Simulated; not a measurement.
AlB₃As₄, ordered on the zincblende lattice (Pmm2) with 8 atoms a cell, relaxed with r2SCAN. It is orthorhombic, Pmm2 (No. 25); conventional cell a = 3.516 Å, b = 7.128 Å, c = 5.052 Å, 15.82 Å³ an atom. B is surrounded by 4 As at 2.12–2.14 Å; As is surrounded by 3 B at 2.07–2.12 Å and 1 Al at 2.39 Å; B is surrounded by 4 As at 2.07–2.13 Å; As is surrounded by 4 B at 2.13–2.14 Å; Al is surrounded by 4 As at 2.35–2.39 Å; As is surrounded by 2 B at 2.13 Å and 2 Al at 2.35 Å.

```xyz
8
Lattice="3.5157 0.0000 0.0000 0.0000 7.1279 0.0000 0.0000 0.0000 5.0519" Properties=species:S:1:pos:R:3 pbc="T T T"
B     0.0000    5.4676   -0.0029
As    1.7578    5.5306    1.1762
B     1.7578    0.0000    2.4905
As    0.0000    0.0000    3.7000
B     0.0000    1.6604   -0.0029
As    1.7578    1.5973    1.1762
Al    1.7578    3.5640    2.5322
As    0.0000    3.5640    4.0863
```

4 runs of a PAW code on this cell differ in the functional (and in the settings that go with it). Levels are in eV from each run's valence top; v1 is the last filled band, c1 the first empty one.

Run A, mean stress +1.9 GPa (compression positive):

| point | v2 | v1 | c1 | c2 |
| --- | --- | --- | --- | --- |
| Γ | -0.39 | 0.00 | 0.52 | 0.89 |
| X | -2.66 | -1.56 | 0.55 | 0.95 |
| S | -3.68 | -2.93 | 1.29 | 2.28 |
| Y | -1.19 | -0.05 | 1.20 | 1.58 |

Run B, mean stress -0.7 GPa (compression positive):

| point | v2 | v1 | c1 | c2 |
| --- | --- | --- | --- | --- |
| Γ | -0.39 | 0.00 | 1.90 | 2.28 |
| X | -2.84 | -1.72 | 1.88 | 2.31 |
| S | -3.97 | -3.19 | 2.65 | 3.79 |
| Y | -1.24 | -0.07 | 2.64 | 3.04 |

Run C, mean stress 0.0 GPa (compression positive):

| point | v2 | v1 | c1 | c2 |
| --- | --- | --- | --- | --- |
| Γ | -0.38 | 0.00 | 0.78 | 1.12 |
| X | -2.75 | -1.64 | 0.84 | 1.22 |
| S | -3.82 | -3.05 | 1.54 | 2.61 |
| Y | -1.20 | -0.07 | 1.46 | 1.87 |

Run D, mean stress -0.6 GPa (compression positive):

| point | v2 | v1 | c1 | c2 |
| --- | --- | --- | --- | --- |
| Γ | -0.39 | 0.00 | 1.21 | 1.58 |
| X | -2.82 | -1.69 | 1.20 | 1.63 |
| S | -3.93 | -3.16 | 1.96 | 3.08 |
| Y | -1.23 | -0.07 | 1.94 | 2.34 |

Question: Match the runs to PBE, r2SCAN, HSE06, PBE0.

Answer: A is PBE, B is PBE0, C is r2SCAN, D is HSE06. In order of the gap: PBE 0.50, r2SCAN 0.76, HSE06 1.19, PBE0 1.88 eV.

These are computed values for a spin-unpolarised cell that may be hypothetical; none is a measurement.

Spin-orbit coupling is left out.

The program warns that its thresholds are loose for a hybrid's stress.

The meshes of the hybrids are coarse, so their gaps aren't converged to the digits shown.

Wall-clock times with 8 atoms in the input: PBE band structure, 14 s; r2SCAN single point, 20 s; r2SCAN relaxation, 38 s; PBE relaxation, 43 s; HSE06 single point, 87 s; PBE0 single point, 88 s. They ran on 4 threads of Arm Neoverse V2. Launch command: `dft run input.yaml --threads 4 --pin off --max-ram 6451MiB --backend cpu --events-out ev --progress --plain --runs-dir out`. Each time covers all that its run computed. The hosts were shared with other jobs. The program was a development build.
